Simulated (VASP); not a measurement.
Runs of VASP 6.6.1 on NbTe2. The structure is trigonal, space group P-3m1 (No. 164). Conventional cell: a = 4.063 Å, b = 4.063 Å, c = 6.554 Å, α = 90.00°, β = 90.00°, γ = 120.00°. Around Nb (site symmetry -3m) lie 6 Te at 2.87 Å. Te (site symmetry 3m) has 3 Nb at 2.87 Å as nearest neighbours. Measurements of this composition are mostly on another form, of space group No. 12.

```tsv
level	spin	U	gap on the mesh (eV)	pressure (GPa)	moment (μB)	largest force (eV/Å)
PBEsol+U	collinear, ferromagnetic start	Nb d U = 8 eV	none	-3.4	0.10	0.28
PBEsol	collinear, ferromagnetic start	-	none	-6.6	0.00	0.04
PBEsol+U	collinear, random start	Nb d U = 8 eV	none	-3.4	0.10	0.28
PBEsol	non-collinear, random start	-	none	-6.6	0.00	0.04
PBEsol	collinear, random start	-	none	-6.6	0.00	0.04
PBE+U	collinear, ferromagnetic start	Nb d U = 5 eV	none	-0.5	1.03	(a)
PBEsol+U	collinear, zero start	Nb d U = 8 eV	none	-3.4	0.00	0.28
```

Alike in all rows: task single point; potentials or basis VASP PAW PBE potentials, release 64 (Nb_sv, Te); cell as given; k mesh 5 × 5 × 3; cutoff (eV) 520; smearing gaussian 0.05 eV.

Question: Estimate the missing entries.

Answer: (a) 0.41.

Caveats: this functional lacks dispersion, which binds the layers, so the pressure and a relaxed spacing across them are unreliable; the PAW data sets were made with another functional, which shifts forces and pressure a little (some runs); the U is typed as a test and isn't derived for this compound (some runs).

A k mesh can miss the band edges, and the runs leave out spin-orbit coupling on Nb, Te.

A gap of «none» marks a metal or a gap under the smearing width.

Wall time of the runs with 3 atoms in the input: PBEsol+U single point (3 runs), 80 s to 1.7 min each; PBEsol single point (3 runs), 59 s to 5.8 min each; PBE+U single point, 3.6 min. They ran on one MPI rank of Intel Xeon Platinum 8259CL (Skylake/Cascade Lake). Launch command of the longest: `mpirun -np 1 vasp_ncl > vasp.out`. This isn't a like-for-like benchmark. The hosts were shared, so the times are rough.
